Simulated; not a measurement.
Method: DFT PBE, scalar-relativistic, plane waves, PAW. Settings: cutoff 420 eV, Γ-centred meshes spaced at most about 0.3 Å⁻¹, and about 0.25 Å⁻¹ or finer for metals (2π included), Gaussian smearing. No spin polarisation.

These are static total energies at zero pressure.

Compare these two cells of GaP2, each relaxed at this level.

A.

Space group Pmc2_1 (No. 26). a = 3.251 Å, b = 5.158 Å, c = 7.051 Å, α = 90.00°, β = 90.00°, γ = 90.00°
| atom | site | symmetry | x | y | z |
| --- | --- | --- | --- | --- | --- |
| Ga | 2b | m.. | 0.5000 | 0.2820 | 0.5357 |
| P | 2a | m.. | 0.0000 | 0.6686 | 0.5221 |
| P | 2b | m.. | 0.5000 | 0.8610 | 0.6930 |

B.

Space group Pa-3 (No. 205). a = 6.023 Å, b = 6.023 Å, c = 6.023 Å, α = 90.00°, β = 90.00°, γ = 90.00°
```tsv
atom	site	symmetry	x	y	z
Ga	4a	.-3.	0.0000	0.0000	0.0000
P	8c	.3.	0.1012	0.6012	0.8988
```

Problem. Which form is favoured at zero pressure, and by what margin per atom?

Solution. B is lower, by 104 meV/atom. A has space group Pmc2_1 (No. 26), 19.7 Å³/atom and no gap on its mesh; B has the pyrite type, space group Pa-3 (No. 205), 18.2 Å³/atom and no gap. Counting P atoms around Ga (those within 1.25 times the shortest such distance or 1.15 times the sum of covalent radii, 1.27 where that leaves under three), A has Ga 4 and B has Ga 6. A holds P–P chains (shortest 2.25 Å); B holds P–P pairs (shortest 2.11 Å). The denser one is the lower, and pressure would at first widen the difference. In A, around Ga lie 4 P at 2.44–2.57 Å; P on its first site has 2 P at 2.25 Å and 2 Ga at 2.57 Å; around P on its second site lie 2 P at 2.25 Å and 2 Ga at 2.44–2.53 Å. In B, Ga is surrounded by 6 P at 2.55 Å; P is surrounded by 1 P at 2.11 Å and 3 Ga at 2.55 Å. Origin: A, invented, then shaken at random and relaxed again; B, invented. The lowest form computed isn't among them: it has the marcasite type, space group Pnnm (No. 58), 18.4 Å³/atom and lies 11 meV/atom below the best shown.

Cells relaxed within their symmetry can be saddle points. Some candidate types were left out of the draw beforehand, so a known form may be missing.
